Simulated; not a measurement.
A relaxed cell of Be₇Te is given with its symmetry left out. The cell was found from a proposed guess, not taken from experiment.

Level of theory: DFT PBE, scalar-relativistic, plane waves, PAW. Cutoff 420 eV, Γ-centred mesh, Gaussian smearing, no spin polarisation.

```cif
data_structure
_symmetry_space_group_name_H-M 'P 1'
_symmetry_Int_Tables_number 1
_cell_length_a 3.8426
_cell_length_b 3.8426
_cell_length_c 7.2215
_cell_angle_alpha 90.000
_cell_angle_beta 90.000
_cell_angle_gamma 120.000
_cell_volume 92.34
loop_
_atom_site_label
_atom_site_type_symbol
_atom_site_fract_x
_atom_site_fract_y
_atom_site_fract_z
_atom_site_occupancy
Be1 Be 0.33257 0.33409 0.25919 1
Be2 Be 0.33333 0.66667 0.51768 1
Be3 Be 0.00151 0.66743 0.25919 1
Be4 Be 0.66591 0.99849 0.25919 1
Be5 Be 0.99827 0.33299 0.00639 1
Be6 Be 0.66701 0.66528 0.00639 1
Be7 Be 0.33472 0.00173 0.00639 1
Te1 Te 0.00000 0.00000 0.66456 1
```

Formation energies are uncorrected and refer to the elements' standard structures at the same level.

Task: What space group does it have?

Result: P3 (No. 143). Conventional cell: a = 3.843 Å, c = 7.222 Å. Around Be on a site of symmetry 1 lie 10 Be at 2.21–2.26 Å; around Be on a site of symmetry 3 lie 3 Be at 2.26 Å and 3 Te at 2.46 Å; Be on a second site of symmetry 1 is surrounded by 9 Be at 2.21–2.23 Å and 1 Te at 2.78 Å; Te has 3 Be at 2.46 Å and 3 Be at 2.78 Å.

Task: What is its formation energy per atom?

Result: +0.20 eV/atom. A positive value: parting into the elements would lower its energy.

Task: Is it a metal?

Result: Yes, bands cross the Fermi level on the 12×12×4 mesh.

The last run used a 12×12×4 mesh (in the run's order of axes) for its 8-atom cell and Gaussian smearing of 0.10 eV. These runs have no spin–orbit coupling, which can matter for Te. The reference form of Te is held partly by dispersion forces, which this level lacks. A structure relaxed within its symmetry needn't be a true minimum. Another cell of the same search, in P-3, lies 134 meV/atom lower, so this cell isn't the stable form at this level.

Cost: 3 of the runs behind this (PBE cell relaxation; inputs of 8 to 16 atoms) took 17 s to 2.7 min of wall time each, on one thread of Intel Xeon at 2.7 GHz. Launch command: `dft run input.yaml --threads 1 --pin off --max-ram 2560MiB --backend cpu --events-out ev --progress --plain --runs-dir out`. The hosts were shared, so the times are rough. The program was a development build.
